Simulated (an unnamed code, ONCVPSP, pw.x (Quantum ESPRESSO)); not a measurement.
# From atom to crystal: ONCV potential for aluminium (Al)

| Quantity | Value |
| --- | --- |
| Element | Al (Z = 13) |
| Generator | ONCVPSP 4.0.1.1 (patched build) |
| Type | optimised norm-conserving Vanderbilt (ONCV) |
| Functional | PBE |
| Relativity | scalar-relativistic |
| Frozen core | [Ne] |
| Valence charge | 3 |
| Reference configuration | 3s2 3p1 |
| Partial waves | 3s: rc 2.10 bohr, ncon 3, nbas 6, qcut 2.7 1/bohr, 2 projectors, debl 0.8 Ha; 3p: rc 2.20 bohr, ncon 4, nbas 8, qcut 3.4 1/bohr, 2 projectors, debl 3.9 Ha; d scattering state at 0.08 Ha: rc 2.15 bohr, ncon 5, nbas 8, qcut 3.7 1/bohr, 2 projectors, debl 1.5 Ha |
| Local potential | polynomial inside 1.75 bohr (lpopt 3, dvloc0 0 Ha) |
| Core correction | none |

Crystal test: sc Al in pw.x 7.5, no spin, 12³ k-points, Fermi–Dirac smearing 0.01 Ry, cutoffs 50/200 Ry. The reference is all-electron LAPW (unnamed code) with the same functional, mesh and smearing; V0 and B0 come from Birch–Murnaghan fits to the pressures at five volumes. Errors are pseudo minus all-electron; Δ is the rms difference of the E(V) curves that follow from these fits, minima aligned, over ±6 % about the mean V0. Mesh and smearing are coarse, so the numbers serve the comparison and aren't converged zero-temperature values; the lattice is a test structure that the element need not adopt.

All-electron: a0 = 2.722 Å (V0 = 20.18 Å³/atom), B0 = 55.7 GPa.

Q: How far does the potential miss the all-electron equation of state?

A: mean pressure error (GPa): +0.38; a0 (Å): 2.729; a0 error (%): +0.23; B0 error (%): -1.9; Δ (meV/atom): 1.6.

```csv
V (Å³/atom),P all-electron (GPa),P pseudo (GPa)
19.082,3.51,3.91
19.584,1.78,2.17
20.086,0.26,0.64
20.588,-1.07,-0.71
21.090,-2.24,-1.89
```

Q: At the middle volume, how do free energy and pressure move when the wave cutoff is lowered (ecutrho kept at four times it)?

A:

| cutoff (Ry) | shift of F (meV/atom) | shift of P (GPa) |
| --- | --- | --- |
| 22 | +23.2 | -0.00 |
| 30 | +19.2 | -0.18 |
| 40 | +2.9 | -0.20 |

The run at the middle volume (84 k-points, 5 iterations) took about 7.2 s on one core of a shared host (Neoverse-N1, 64 threads, 124 GiB, load 58).
